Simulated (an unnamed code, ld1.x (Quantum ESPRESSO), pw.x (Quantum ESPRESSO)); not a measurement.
Equation-of-state test of one PAW potential (H)

```
Element                 : H
Generator               : ld1.x (Quantum ESPRESSO) 7.5
Type                    : PAW
Functional              : PBE
Relativity              : scalar-relativistic
Frozen core             : none
Valence charge          : 1
Reference configuration : 1s1
Partial waves           : 1s (bound): rcut 1.15, rcutus 1.60 bohr; 1s channel at 0.15 Ry: rcut 1.15, rcutus 1.60 bohr; 2p channel at -0.1 Ry: rcut 1.25, rcutus 1.55 bohr
Local potential         : all-electron potential smoothed inside 1.25 bohr (lloc = -1)
Core correction         : none
Augmentation charge     : PSQ, inside the norm-conserving radii
```

Atomic tests: cutoffs needed: 10 Ry and 15 Ry (the cutoffs (Ry, on a coarse ladder) from which the occupation-weighted sum of valence levels, in a spherical-Bessel basis at the reference potential, stays within 10 and 1 mRy of its value at 400 Ry); ghost test: no extra level below or beside the all-electron valence levels (s, p, d, f tested) (spherical-Bessel basis up to 400 Ry, 20 bohr box); lowest eigenvalue of the overlap operator: 0.89 (p channel).

Crystal test: bcc H in pw.x 7.5, no spin, 18³ k-points, Fermi–Dirac smearing 0.01 Ry, cutoffs 40/360 Ry. The reference is all-electron LAPW (unnamed code) with the same functional, mesh and smearing; V0 and B0 come from Birch–Murnaghan fits to the pressures at five volumes. Errors are pseudo minus all-electron; Δ is the rms difference of the E(V) curves that follow from these fits, minima aligned, over ±6 % about the mean V0. Mesh and smearing are coarse, so the numbers serve the comparison and aren't converged zero-temperature values; the lattice is a test structure that the element need not adopt.

```tsv
V (Å³/atom)	P all-electron (GPa)	P pseudo (GPa)
2.881	3.34	3.62
2.957	0.38	0.64
3.033	-2.27	-2.03
3.109	-4.64	-4.43
3.185	-6.78	-6.58
```

All-electron: a0 = 1.811 Å (V0 = 2.97 Å³/atom), B0 = 107.8 GPa.

Pseudopotential: mean pressure error (GPa): +0.24; a0 (Å): 1.812; a0 error (%): +0.08; B0 error (%): +0.1; Δ (meV/atom): 0.2. The largest radius (1.60 bohr) exceeds half the bond length (1.49 bohr), so the spheres overlap, which is one possible source of error among others.

Question: At the middle volume, how do free energy and pressure move when the wave cutoff is lowered (ecutrho held at 360 Ry)?

Answer:

```csv
cutoff (Ry),shift of F (meV/atom),shift of P (GPa)
18,+4.2,-0.96
24,+1.0,-0.11
32,+0.3,-0.04
```

Input at the middle volume:

```
&control
  calculation='scf', prefix='x', pseudo_dir='./', outdir='./tmp', tstress=.true., disk_io='none'
/
&system
  ibrav=0, nat=1, ntyp=1, ecutwfc=40, ecutrho=360, nbnd=7,
  occupations='smearing', smearing='fd', degauss=0.01
/
&electrons
  conv_thr=1e-09, mixing_beta=0.4, electron_maxstep=70
/
ATOMIC_SPECIES
H 1.0 H.UPF
CELL_PARAMETERS angstrom
  -0.91187954 0.91187954 0.91187954
  0.91187954 -0.91187954 0.91187954
  0.91187954 0.91187954 -0.91187954
ATOMIC_POSITIONS crystal
H 0.0000 0.0000 0.0000
K_POINTS automatic
18 18 18 0 0 0
```

```bash
pw.x < H.scf.in > H.scf.out
```

Lines of the output:

```
Message from routine setup:
     using ibrav=0 with symmetry is DISCOURAGED, use correct ibrav instead
     lattice parameter (alat)  =       2.9847  a.u.
     unit-cell volume          =      20.4677 (a.u.)^3
     number of electrons       =         1.00
     number of Kohn-Sham states=            7
     kinetic-energy cutoff     =      40.0000  Ry
     charge density cutoff     =     360.0000  Ry
     scf convergence threshold =      1.0E-09
     Exchange-correlation= SLA  PW   PBX  PBC
     number of k points=   195  Fermi-Dirac smearing, width (Ry)=  0.0100
     iteration #  1     ecut=    40.00 Ry     beta= 0.40
     total energy              =      -1.07510009 Ry
     estimated scf accuracy    <       0.00000333 Ry
     iteration #  2     ecut=    40.00 Ry     beta= 0.40
     total energy              =      -1.07507527 Ry
     estimated scf accuracy    <       0.00000129 Ry
     iteration #  3     ecut=    40.00 Ry     beta= 0.40
     the Fermi energy is     3.5964 ev
!    total energy              =      -1.07507525 Ry
     estimated scf accuracy    <          6.1E-10 Ry
     smearing contrib. (-TS)   =      -0.00045117 Ry
     The total energy is F=E-TS. E is the sum of the following terms:
     one-electron contribution =       0.62558221 Ry
     hartree contribution      =       0.01753878 Ry
     xc contribution           =      -0.66141532 Ry
     ewald contribution        =      -1.05595055 Ry
     one-center paw contrib.   =      -0.00037919 Ry
     convergence has been achieved in   3 iterations
          total   stress  (Ry/bohr**3)                   (kbar)     P=      -20.30
     Message from routine punch:
     Nothing written, as per user request (disk_io='none')
```

The run at the middle volume (195 k-points, 3 iterations) took about 1.8 s on one core of a shared host (Intel(R) Xeon(R) 6975P-C, 192 threads, 1512 GiB, load 139).
